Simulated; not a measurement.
Method: DFT PBE, scalar-relativistic, plane waves, PAW. All cells share a 420 eV cutoff and Γ-centred k meshes spaced at most about 0.3 Å⁻¹ (about 0.25 or finer for metals, 2π included). No spin polarisation.

Each guess is relaxed in cell and atoms at zero pressure, on a coarse mesh first where it starts far from rest and then on a converged one. The steps can't lower the symmetry of the start, but it can rise. Energies are static (0 K, no zero-point motion).

Two unrelaxed guesses for Ga₃O₂:

A.

```
CELL_PARAMETERS angstrom
4.14520 0.00000 0.00000
0.00000 4.14520 0.00000
0.00000 0.00000 4.14520
ATOMIC_POSITIONS crystal
Ga 0.00000 0.50000 0.50000
Ga 0.50000 0.00000 0.50000
Ga 0.50000 0.50000 0.00000
O 0.00000 0.00000 0.00000
O 0.50000 0.50000 0.50000
```

B.

```
CELL_PARAMETERS angstrom
4.05528 0.00000 0.00000
-2.02764 3.51198 0.00000
0.00000 0.00000 6.42380
ATOMIC_POSITIONS crystal
Ga 0.33333 0.66667 0.63003
Ga 0.00000 0.00000 0.00000
Ga 0.66667 0.33333 0.36997
O 0.33333 0.66667 0.22304
O 0.66667 0.33333 0.77696
```

Question: Do they relax into the same structure? If not, which is lower?

Answer: No. B ends lower, by 0.95 eV/atom. A: Pm-3m at 14.2 Å³/atom → Pm-3m at 17.0 Å³/atom; B: P-3m1 at 18.3 Å³/atom → P-3m1 at 14.7 Å³/atom. Counting O atoms around Ga (those within 1.25 times the shortest such distance or 1.15 times the sum of covalent radii; the shortest distance is added where it is long for a bond; a slash parts the counts of unlike sites), the end of A has Ga 2 and the end of B has Ga 3/6 from 3.1 Å. End of A. Conventional cell: a = 4.398 Å. Ga has 2 O at 2.20 Å, 4 O at 3.11 Å and 8 Ga at 3.11 Å; O on its first site has 12 Ga at 3.11 Å (long contacts); O on its second site is surrounded by 6 Ga at 2.20 Å. End of B. Conventional cell: a = 3.011 Å, c = 9.379 Å. Ga on a site of symmetry 3m is surrounded by 3 O at 1.97 Å; around Ga on a site of symmetry -3m lie 6 Ga at 3.01 Å and 6 O at 3.08 Å; O is surrounded by 3 Ga at 1.97 Å, 6 O at 3.01 Å and 3 Ga at 3.08 Å.

Ends held by symmetry can be saddle points. Neither end is the lowest form computed: that has space group P-3m1 (No. 164) and lies 114 meV/atom below the better end. Weakly bound directions are ill-defined at this level, which has no dispersion term (P-3m1), and this can change margins and order among such cells. In P-3m1, Pm-3m an odd number of electrons in the primitive cell allows no gap without spin; a larger cell or a magnetic state could open one. Some candidate types were left out of the draw beforehand, so a known form may be missing.
